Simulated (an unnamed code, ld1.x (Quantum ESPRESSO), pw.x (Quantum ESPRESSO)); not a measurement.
# Equation-of-state test of one TM potential (Sc)

| Quantity | Value |
| --- | --- |
| Element | scandium |
| Generator | ld1.x (Quantum ESPRESSO) 7.5 |
| Type | norm-conserving Troullier–Martins (Kleinman–Bylander form) |
| Functional | PBE |
| Relativity | scalar-relativistic |
| Frozen core | [Ar] |
| Valence charge | 3 |
| Reference configuration | 3d1 4s1 4p0 (charge +1) |
| Partial waves | 4s (bound): rc 2.85 bohr; 3d (bound): rc 1.75 bohr; 4f channel at -0.05 Ry: rc 3.25 bohr; 4p (bound, empty): rc 3.15 bohr |
| Local potential | the p channel |
| Core correction | none |

Crystal test: fcc Sc in pw.x 7.5, no spin, 12³ k-points, Fermi–Dirac smearing 0.01 Ry, cutoffs 85/340 Ry. The reference is all-electron LAPW (unnamed code) with the same functional, mesh and smearing; V0 and B0 come from Birch–Murnaghan fits to the pressures at five volumes. Errors are pseudo minus all-electron; Δ is the rms difference of the E(V) curves that follow from these fits, minima aligned, over ±6 % about the mean V0. Mesh and smearing are coarse, so the numbers serve the comparison and aren't converged zero-temperature values; the lattice is a test structure that the element need not adopt.

All-electron: a0 = 4.633 Å (V0 = 24.86 Å³/atom), B0 = 50.8 GPa.

Q: How far does the potential miss the all-electron equation of state?

A: mean pressure error (GPa): +4.56. The pressure does not cross zero within the volumes sampled, so no fit is given. The largest radius (3.25 bohr) exceeds half the bond length (3.10 bohr), so the spheres overlap, which is one possible source of error among others. This is a poor potential for the solid. Note: ghost state, extra bound levels that the all-electron valence spectrum of the same l lacks: s at -3.4 eV. A true bound ghost makes a file unfit for plane-wave use. The logarithmic derivative shows an extra or strongly shifted pseudo pole above the reference energy (s near 0.69 Ry).

| V (Å³/atom) | P all-electron (GPa) | P pseudo (GPa) |
| --- | --- | --- |
| 23.612 | 2.83 | 7.67 |
| 24.234 | 1.35 | 5.93 |
| 24.855 | 0.01 | 4.41 |
| 25.476 | -1.19 | 3.22 |
| 26.098 | -2.28 | 2.31 |

Q: At the middle volume, how do free energy and pressure move when the wave cutoff is lowered (ecutrho kept at four times it)?

A:

| cutoff (Ry) | shift of F (meV/atom) | shift of P (GPa) |
| --- | --- | --- |
| 38 | +1340.1 | -21.77 |
| 51 | +209.8 | -7.20 |
| 68 | +5.5 | -0.44 |

The run at the middle volume (72 k-points, 16 iterations) took about 33 s on one core of a shared host (Neoverse-V1, 32 threads, 247 GiB, load 14).
